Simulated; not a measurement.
Relaxed sheet of Sc2CO2 (a trial structure of the M2XT2 hcp type):

```
CELL_PARAMETERS angstrom
3.35082 0.00000 0.00000
-1.67541 2.90190 0.00000
0.00000 0.00000 34.00000
ATOMIC_POSITIONS crystal
Sc 0.33333 0.66667 0.53848
Sc 0.66667 0.33333 0.46152
C 0.00000 0.00000 0.50000
O 0.00000 0.00000 0.56007
O 0.00000 0.00000 0.43993
```

The calculation used DFT PBE+D3(BJ), scalar-relativistic, plane waves, PAW. Cutoff 420 eV; k points 9×9×1 on the computed 5-atom cell (Γ-centred); Gaussian smearing, width 0.02 eV; no spin polarisation. No periodic images along c.

Atoms relax at each strain; stress is positive in compression. Unstrained: gap 2.13 eV, thickness 4.085 Å.

(1) Which strain in the plane gives ΔE (meV/cell) = 135.2, σxx (N/m) = -8.60, σyy (N/m) = -4.44?

An odd mesh misses points on the zone edge, so a gap read on it can be too wide.

Answers

(1) Strain along x (y held) of +5 %. Stress that grows in proportion gives ΔE = ½σεA, with A = 9.72 Å² unstrained, so ε is about +5.2 %; negative stress means stretching. The gap is then 1.93 eV.

Wall-clock times with 5 atoms in the input, where recorded: PBE+D3(BJ) cell relaxation, 9.2 s; PBE+D3(BJ) relaxation (3 runs), 36 to 37 s each. They ran on one thread (processor not recorded). Each time covers all that its run computed. The program was a development build.
